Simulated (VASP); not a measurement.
# ScAlN$_{2}$ in VASP 6.6.1, single-point calculation

INCAR

```
NELMIN = 8
EDIFF = 1E-7
LREAL = .FALSE.
GGA = CA
NELM = 63
ISIF = 2
ENCUT = 520
IBRION = -1
SIGMA = 0.01
LWAVE = .FALSE.
LCHARG = .FALSE.
NSW = 0
LASPH = .TRUE.
PREC = Accurate
NBANDS = 20
ISMEAR = 0
```

KPOINTS

```
KPOINTS created by Atomic Simulation Environment
0
Gamma
12 12 6
0 0 0
```

POSCAR

```
Al Sc N
 1.0000000000000000
     3.3222976033129403    0.0000000000287195    0.0000000000000000
    -1.6611488016813416    2.8771941233868019    0.0000000000000000
     0.0000000000000000    0.0000000000000000    5.1666431348404078
 Al  Sc  N
   1   1   2
Cartesian
 -0.0000000000165811  1.9181294156007747 -0.0051965539837872
  1.6611488016481792  0.9590647078147471  2.5094370649767992
 -0.0000000000165811  1.9181294156007747  1.8706353805453531
  1.6611488016481792  0.9590647078147471  4.6667495944323489
```

The recommended LDA PAW datasets give the neutral cell 24 valence electrons.

Command

```
mpirun -np 1 vasp_std
```

Predict the outcome of this run.

It converged. Results: gap between bands v and c on the k mesh 3.08 eV; least direct gap on the k mesh 3.08 eV; pressure -4.8 GPa; largest force 0.13 eV/Å. Band v is the last that the valence electrons fill when counted band by band, and c is the next.

OSZICAR

```
N       E                     dE             d eps       ncg     rms          rms(c)
DAV:   1     0.245149299248E+03    0.24515E+03   -0.12019E+04  4048   0.124E+03
DAV:   2    -0.160513600815E+02   -0.26120E+03   -0.25252E+03  4344   0.387E+02
DAV:   3    -0.424873844518E+02   -0.26436E+02   -0.25843E+02  6120   0.122E+02
DAV:   4    -0.431579396419E+02   -0.67056E+00   -0.66904E+00  6224   0.202E+01
DAV:   5    -0.431623000883E+02   -0.43604E-02   -0.43587E-02  5092   0.133E+00    0.191E+01
DAV:   6    -0.356590554426E+02    0.75032E+01   -0.36206E+01  6460   0.505E+01    0.762E+00
DAV:   7    -0.355120742955E+02    0.14698E+00   -0.18808E+00  6260   0.135E+01    0.534E+00
DAV:   8    -0.354243630878E+02    0.87711E-01   -0.26312E-01  6400   0.586E+00    0.622E-01
DAV:   9    -0.354192385433E+02    0.51245E-02   -0.13155E-02  6372   0.151E+00    0.441E-01
DAV:  10    -0.354183026353E+02    0.93591E-03   -0.10188E-02  6416   0.110E+00    0.172E-01
DAV:  11    -0.354182055486E+02    0.97087E-04   -0.53297E-04  5524   0.166E-01    0.877E-02
DAV:  12    -0.354181301606E+02    0.75388E-04   -0.30297E-04  6424   0.187E-01    0.140E-02
DAV:  13    -0.354181290629E+02    0.10977E-05   -0.14214E-05  6136   0.394E-02    0.575E-03
DAV:  14    -0.354181291102E+02   -0.47312E-07   -0.83364E-07  4956   0.889E-03
   1 F= -.35418129E+02 E0= -.35418129E+02  d E =-.914218E-98
```

Standard output (part)

```
POSCAR found type information on POSCAR AlScN
 POSCAR found :  3 types and       4 ions
 LDA part: xc-table for (Slater(with rela. corr.)+CA(PZ))
 , standard interpolation
 POSCAR, INCAR and KPOINTS ok, starting setup
 WAVECAR not read
 entering main loop
```

On sound settings LDA gives a gap of 3.08 eV on its mesh and a pressure of -4.8 GPa for the intended cell.

Run time: the VASP run behind this (4 atoms in its input) took 1.8 min on one MPI rank of Intel Xeon Platinum 8488C. The host was shared with other jobs, which can slow a run.
